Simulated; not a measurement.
The calculation used DFT PBE, scalar-relativistic, plane waves, PAW. All cells share a 420 eV cutoff and Γ-centred k meshes spaced about 0.3 Å⁻¹ or finer (0.25 for metals, 2π included). Collinear spin where magnetic atoms keep a moment.

These are static total energies at zero pressure.

Two forms of Be₂CoO₃ were relaxed alike.

A. (ferromagnetic moments up to 2.3 μB)

```
CELL_PARAMETERS angstrom
4.58685 0.00000 0.00000
0.00000 2.73108 0.00000
-0.28454 0.00000 5.25634
ATOMIC_POSITIONS crystal
Be 0.42830 0.50000 0.84159
Be 0.93411 0.00000 0.97357
Co 0.94630 0.50000 0.51459
O 0.76741 0.50000 0.85548
O 0.25712 0.00000 0.83504
O 0.96049 0.00000 0.27345
```

B. (ferromagnetic moments up to 2.3 μB)

```
CELL_PARAMETERS angstrom
2.73240 0.00000 0.00000
-1.36620 2.36632 0.00000
0.00000 0.00000 7.47929
ATOMIC_POSITIONS crystal
Be 0.00000 0.00000 0.01791
Be 0.66667 0.33333 0.31270
Co 0.33333 0.66667 0.64583
O 0.66667 0.33333 0.09125
O 0.33333 0.66667 0.38249
O 0.00000 0.00000 0.79981
```

**Question.** Which would you expect to be lower, and how large is the difference?

**Answer.** B is lower, by 134 meV/atom. A has space group Pm (No. 6), 11.0 Å³/atom and no gap on its mesh; B has Be and Co ordered on zinc blende sites, space group P3m1 (No. 156), 8.1 Å³/atom and no gap. Counting O atoms around Be and Co (those within 1.25 times the shortest such distance or 1.15 times the sum of covalent radii; a slash parts the counts of unlike sites), A has Be 3/4, Co 3 and B has Be 4, Co 4. The denser one is the lower, and pressure would at first widen the difference. In A, Be on its first site is surrounded by 3 O at 1.55–1.57 Å; around Co lie 2 O at 1.87 Å and 1 O at 2.01 Å; O on its first site is surrounded by 1 Be at 1.55 Å, 2 Be at 1.67 Å and 1 Co at 2.01 Å; 3 more sites not described. In B, Be on its first site has 4 O at 1.63–1.67 Å; Co is surrounded by 4 O at 1.95–1.97 Å; O on its first site is surrounded by 4 Be at 1.66–1.67 Å; 3 more sites not described. Both come from trial cells of a structure search.

No Hubbard U is applied to the open shell of Co. Another magnetic order may lie lower. In such compounds a missing gap is often an artefact of a semilocal functional without U, since the open shell pins the Fermi level. Cells relaxed within their symmetry can be saddle points.

Wall-clock times, where recorded: PBE cell relaxation (2 runs, 6 atoms), 2 to 8.7 min each on one thread; PBE phonon run, 13 min on 3 threads. They ran on Intel Xeon Platinum 8375C (Ice Lake). Launch command of the longest: `dft run input.yaml --threads 3 --pin off --max-ram 7680MiB --backend cpu --events-out ev --progress --plain --runs-dir out`. The times give a sense of scale, and aren't a controlled comparison. The hosts were shared, and the program was a development build.
